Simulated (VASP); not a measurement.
# SnSe₂: Mössbauer parameters, by functional and GGA

SnSe₂, P-3m1 (no. 164), 3 atoms in the cell.

| Functional | GGA | LASPH | Quadrupole splitting of Sn (mm/s) | Time (s) |
|---|---|---|---|---|
| LDA | CA | .True. | -0.056 | 22 |
| PBE | PE | .True. | -0.045 | 31 |
| PBEsol | PS | .True. | -0.045 | 40 |
| RPBE | RP | .True. | -0.038 | 19 |
| r2SCAN | default | .True. | -0.064 | 110 |
| SCAN | default | .True. | -0.070 | 187 |
| TPSS | default | .True. | -0.038 | 133 |
| PBE | PE | .False. | -0.046 | 17 |

## Input of the first row

INCAR:
```
SYSTEM = SnSe2
GGA      = CA             ! functional
PREC     = Accurate       ! precision mode
ENCUT    = 400            ! plane-wave cutoff, eV
EDIFF    = 1E-7           ! SCF threshold, eV
LREAL    = .False.        ! projectors in reciprocal space
LASPH    = .True.         ! aspherical terms in the spheres
ALGO     = Normal         ! electronic algorithm
NELM     = 120            ! most SCF steps
LWAVE    = .False.        ! write WAVECAR
LCHARG   = .False.        ! write CHGCAR
ISMEAR   = 0              ! smearing method
SIGMA    = 0.02           ! smearing width, eV
KPAR     = 2            
LEFG     = .True.       
QUAD_EFG = -132 0        
```

KPOINTS:
```
k-points
0
Gamma
  7 7 4
```

POSCAR:
```
SnSe2
1.0
    3.8110000000      0.0000000000      0.0000000000
   -1.9055000000      3.3004228138      0.0000000000
    0.0000000000      0.0000000000      6.1360000000
Sn Se
1 2
Direct
    0.0000000000      0.0000000000      0.0000000000
    0.6666666667      0.3333333333      0.7510000000
    0.3333333333      0.6666666667      0.2490000000
```

Commands:
```
cat potpaw_LDA.64/Sn_d/POTCAR potpaw_LDA.64/Se/POTCAR > POTCAR
mpirun -np 2 vasp_std > vasp.out
```

Changes of the last row against the first:
```
- GGA = CA
- LASPH = True
+ GGA = PE
+ LASPH = False
- cat potpaw_LDA.64/Sn_d/POTCAR potpaw_LDA.64/Se/POTCAR > POTCAR
+ cat potpaw_PBE.64/Sn_d/POTCAR potpaw_PBE.64/Se/POTCAR > POTCAR
```

VASP 6.6.1 took 22 s on 2 cores (AMD EPYC 7R43 (Zen 3)), a shared host.
